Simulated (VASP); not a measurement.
## VASP 6.6.1 run: ZnSe

INCAR

```
PREC = Accurate
LASPH = .TRUE.
LDAUJ = 0 0
ISIF = 2
LCHARG = .FALSE.
NELMIN = 8
EDIFF = 1E-7
NBANDS = 16
IBRION = -1
LMAXMIX = 4
LWAVE = .FALSE.
SIGMA = 0.02
ENCUT = 520
ISMEAR = -1
NSW = 0
LDAUTYPE = 2
LDAUU = 5.0 0
NELM = 120
LDAUL = 2 -1
LDAU = .TRUE.
LREAL = .FALSE.
GGA = PS
```

KPOINTS

```
KPOINTS created by Atomic Simulation Environment
0
Gamma
6 6 6
0 0 0
```

POSCAR

```
Zn Se
 1.0000000000000000
    -0.0295000000000000    2.8256999999999999    2.7328999999999999
     2.7665999999999999   -0.0045000000000000    2.7079000000000000
     2.7513000000000001    2.7854999999999999    0.0108000000000000
 Zn  Se
   1   1
Cartesian
  5.5005032500000004  2.8233338699999999  2.7738530199999998
  1.2975942400000000  1.4742427800000000  1.2060856800000002
```

The recommended PBE PAW datasets give the neutral cell 18 valence electrons.

Command

```
mpirun -np 1 vasp_std
```

OSZICAR

```
N       E                     dE             d eps       ncg     rms          rms(c)
DAV:   1     0.885883695166E+02    0.88588E+02   -0.89170E+03  3584   0.134E+03
DAV:   2    -0.534086453766E+00   -0.89122E+02   -0.84042E+02  4104   0.265E+02
DAV:   3    -0.641653206733E+01   -0.58824E+01   -0.58663E+01  4264   0.672E+01
DAV:   4    -0.646072225414E+01   -0.44190E-01   -0.44187E-01  4448   0.626E+00
DAV:   5    -0.646087244914E+01   -0.15019E-03   -0.15019E-03  4472   0.312E-01    0.684E+00
DAV:   6    -0.622773310379E+01    0.23314E+00   -0.43524E-01  5464   0.174E+01    0.478E+00
DAV:   7    -0.620527568612E+01    0.22457E-01   -0.13887E-01  4176   0.300E+00    0.170E+00
DAV:   8    -0.620499373669E+01    0.28195E-03   -0.46442E-03  4304   0.657E-01    0.420E-01
DAV:   9    -0.620485966785E+01    0.13407E-03   -0.12815E-03  4232   0.260E-01    0.626E-02
DAV:  10    -0.620489555559E+01   -0.35888E-04   -0.86841E-05  4480   0.711E-02    0.207E-02
DAV:  11    -0.620490489510E+01   -0.93395E-05   -0.12861E-05  4160   0.279E-02    0.460E-03
DAV:  12    -0.620490522459E+01   -0.32948E-06   -0.75669E-07  4784   0.989E-03    0.291E-03
DAV:  13    -0.620490523556E+01   -0.10969E-07   -0.16197E-07  4184   0.416E-03
   1 F= -.62049052E+01 E0= -.62049052E+01  d E =-.201181E-11
```

Standard output (part)

```
POSCAR found type information on POSCAR ZnSe
 POSCAR found :  2 types and       2 ions
 LDA part: xc-table for (Slater+PW92), standard interpolation
 POSCAR, INCAR and KPOINTS ok, starting setup
 WAVECAR not read
 entering main loop
```

From OUTCAR

```
k-points           NKPTS =    112   k-points in BZ     NKDIM =    112   number of bands    NBANDS=     16

   NELECT =      18.0000    total number of electrons

   dimension x,y,z NGX =    30 NGY =   30 NGZ =   30
   dimension x,y,z NGXF=    60 NGYF=   60 NGZF=   60

  energy-cutoff  :      520.00
  volume of cell :       42.28
      direct lattice vectors                 reciprocal lattice vectors
    -0.029500000  2.825700000  2.732900000    -0.178383334  0.175485412  0.182541828
     2.766600000 -0.004500000  2.707900000     0.179307339 -0.177826215  0.185800103
     2.751300000  2.785500000  0.010800000     0.181247414  0.180696698 -0.184876088

 k-points in reciprocal lattice and weights: KPOINTS created by Atomic Simulation Env
   0.00000000  0.00000000  0.00000000       0.005
   0.16666667 -0.00000000  0.00000000       0.009
   0.33333333  0.00000000  0.00000000       0.009
   0.50000000  0.00000000  0.00000000       0.005
   0.00000000  0.16666667 -0.00000000       0.009
   0.16666667  0.16666667 -0.00000000       0.009
   0.33333333  0.16666667 -0.00000000       0.009
   0.50000000  0.16666667 -0.00000000       0.009
   ...

 E-fermi :   2.5242

 k-point     1 :       0.0000    0.0000    0.0000
  band No.  band energies     occupation
      1     -11.6929      2.00000
      2      -6.8860      2.00000
      3      -6.7641      2.00000
      4      -6.6367      2.00000
      5      -6.3972      2.00000
      6      -6.3667      2.00000
      7       1.5159      2.00000
      8       1.9377      2.00000
      9       2.0952      2.00000
     10       3.6833      0.00000
     11       7.7108      0.00000
     12       7.9514      0.00000
     13       8.2824      0.00000
     14      12.1139      0.00000
     15      12.9938      0.00000
     16      13.5817      0.00000

 k-point     2 :       0.1667   -0.0000    0.0000
  band No.  band energies     occupation
      1     -11.5206      2.00000
      2      -6.8587      2.00000
      3      -6.7334      2.00000
      4      -6.6038      2.00000
      5      -6.3979      2.00000
      6      -6.3642      2.00000
      7      -0.0393      2.00000
      8       1.2605      2.00000
      9       1.9278      2.00000
     10       4.9130      0.00000
     11       7.8208      0.00000
     12       8.2235      0.00000
     13       8.7379      0.00000
     14      12.1718      0.00000
     15      12.4008      0.00000
     16      13.3321      0.00000

 k-point     3 :       0.3333    0.0000    0.0000
  band No.  band energies     occupation
      1     -11.1443      2.00000
      2      -6.8069      2.00000
      3      -6.6848      2.00000
      4      -6.4237      2.00000
      5      -6.3933      2.00000
      6      -6.3411      2.00000
      7      -2.3331      2.00000
      8       0.8094      2.00000
      9       1.6537      2.00000
     10       4.8909      0.00000
     11       8.1139      0.00000
     12       8.9522      0.00000
     13       9.7514      0.00000
     14      12.3652      0.00000
     15      12.9794      0.00000
     16      13.4045      0.00000

 ...

  Total        1.3377004      1.2504614      1.0399369      1.8089115      0.1087357      0.0293709
  in kB       50.6856617     47.3801631     39.4033596     68.5399207      4.1200121      1.1128670
  external PRESSURE =      45.8230615 kB  Pullay stress =       0.0000000 kB

 POSITION                                       TOTAL-FORCE (eV/Angst)
 -----------------------------------------------------------------------------------
      5.50050      2.82333      2.77385        -0.189319     -0.051343     -1.442697
      1.29759      1.47424      1.20609         0.189319      0.051343      1.442697
 -----------------------------------------------------------------------------------
    total drift:                               -0.000603      0.000371      0.000021

  FREE ENERGIE OF THE ION-ELECTRON SYSTEM (eV)
  ---------------------------------------------------
  free  energy   TOTEN  =        -6.2049052356 eV

  energy  without entropy=       -6.2049052356  energy(sigma->0) =       -6.20490524
```

It converged. Results: gap between bands v and c on the k mesh 1.59 eV; least direct gap on the k mesh 1.59 eV; pressure 4.6 GPa; largest force 1.46 eV/Å. Band v is the last that the valence electrons fill when counted band by band, and c is the next.

On sound settings PBEsol gives a gap of 1.35 eV on its mesh and a pressure of 6.4 GPa for the intended cell.

The run took about 98 s on one core of a shared host (Intel Xeon Platinum 8488C) and held 0.22 GiB at most.
